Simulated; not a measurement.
Level of theory: DFT PBE, scalar-relativistic, plane waves, PAW, and for the lanthanide a 4f-in-core norm-conserving potential. All cells share a 690 eV cutoff and Γ-centred k meshes spaced at most about 0.3 Å⁻¹ (about 0.25 or finer for metals, 2π included). No spin polarisation.

Temperature and zero-point effects are left out.

Question: Which of these relaxed structures of HoAu4 is the lowest in energy?
A.

```xyz
5
Lattice="-3.3869 3.3869 2.1074 3.3869 -3.3869 2.1074 3.3869 3.3869 -2.1074" Properties=species:S:1:pos:R:3 pbc="T T T"
Ho    0.0000    0.0000    0.0000
Au    1.3497    4.0593    0.0000
Au    0.6723    2.0373    2.1074
Au    2.0373   -0.6723    2.1074
Au    2.7146    1.3497    0.0000
```

B.

```xyz
5
Lattice="-1.9635 1.9635 6.8333 1.9635 -1.9635 6.8333 1.9635 1.9635 -6.8333" Properties=species:S:1:pos:R:3 pbc="T T T"
Ho    0.0000    0.0000    0.0000
Au    0.0000    0.0000    5.4851
Au    0.0000    0.0000    8.1815
Au    0.0000    1.9635    3.4166
Au    1.9635    0.0000    3.4166
```

C.

```xyz
5
Lattice="-2.4273 2.7383 4.2134 2.4273 -2.7383 4.2134 2.4273 2.7383 -4.2134" Properties=species:S:1:pos:R:3 pbc="T T T"
Ho    0.0000    0.0000    0.0000
Au    0.0000    1.3626    2.8161
Au    2.4273    1.3757   -1.3973
Au    0.0000    1.3626    5.6107
Au    2.4273    1.3757    1.3973
```

Answer: A. The next of these, C, lies 149 meV/atom higher. Forms: A I4/m; C Immm; B I4/mmm. Counting all near atoms (those within 1.25 times the shortest distance at each site; a plus sign parts nearer from farther groups; a slash parts the counts of unlike sites): A has Ho 12, Au 12; C has Ho 12, Au 5+3; B has Ho 8, Au 8/9. Origin: A, reached from a cell as deposited in COD, among other starts; B and C, invented.

The k mesh leaves some 4 meV/atom of noise in the energy of each metallic cell. Spin–orbit coupling, which can matter for Au, is left out. Cells relaxed within their symmetry can be saddle points. Some candidate types were left out of the draw beforehand, so a known form may be missing.

The lanthanide is trivalent by construction, without f bands, f moments or other valences.
